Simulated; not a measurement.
B started on a Ag site next to B started on a Ag site in rocksalt AgBr, 64 atoms, charge 0

All numbers come from an electronic-structure code (PAW, plane waves, no spin–orbit coupling) at the single k point (¼, ¼, ¼) without its symmetry partners. The atoms were relaxed with PBEsol in a fixed cell; other functionals are single points on those atoms unless said otherwise. The valence top and gap of the host come from the perfect supercell at Γ, which can miss a band edge that doesn't fold there, PBEsol gap 0.49 eV, HSE06 gap 2.02 eV.

Cell: a = 11.350 Å, b = 11.350 Å, c = 11.350 Å, α = 90.00°, β = 90.00°, γ = 90.00°.

Nearest atoms after relaxation, from the placed atom (for vacancies from the middle of the vacant sites): Br at 2.31 Å, Br at 2.43 Å, Br at 2.59 Å, Br at 3.16 Å, Br at 3.26 Å, Br at 3.32 Å.

Chemical potentials μ are those of reference phases of the elements at zero temperature by the same functional (the usual solids, diamond for C, grey Sn, and the molecules H2, N2, O2, F2, Cl2, Br2 and S8).

| functional | E(defect) − E(host) − Σ nμ + q·E_VBM (eV) | monopole (eV) | alignment (eV) | formation energy at E_F = VBM (eV) | moment (μB) | wall time, shared host |
| --- | --- | --- | --- | --- | --- | --- |
| PBEsol | 7.41 | 0.00 | 0.00 | 7.41 | 0 (no spin) | 17 s on NVIDIA GB300 (relaxation) |
| HSE06 | 8.55 | 0.00 | 0.00 | 8.55 | 0 (no spin) | 61 s on NVIDIA GB300 |

HSE06 one-electron levels near the gap (the ten most localised at most), from the host's valence top:

```csv
level (eV),spin,filling,atoms sharing it,element of the atom with most weight
-0.29,both,2.00,55.9,spread
-0.25,both,2.00,39.5,spread
-0.23,both,2.00,34.9,spread
0.15,both,2.00,11.5,B
0.30,both,2.00,11.8,B
```

All elements are taken at their own reference at once; growth conditions shift these energies, within the limits that competing phases set.

One k point and a cell of this size can leave errors of several tenths of an eV in such numbers.
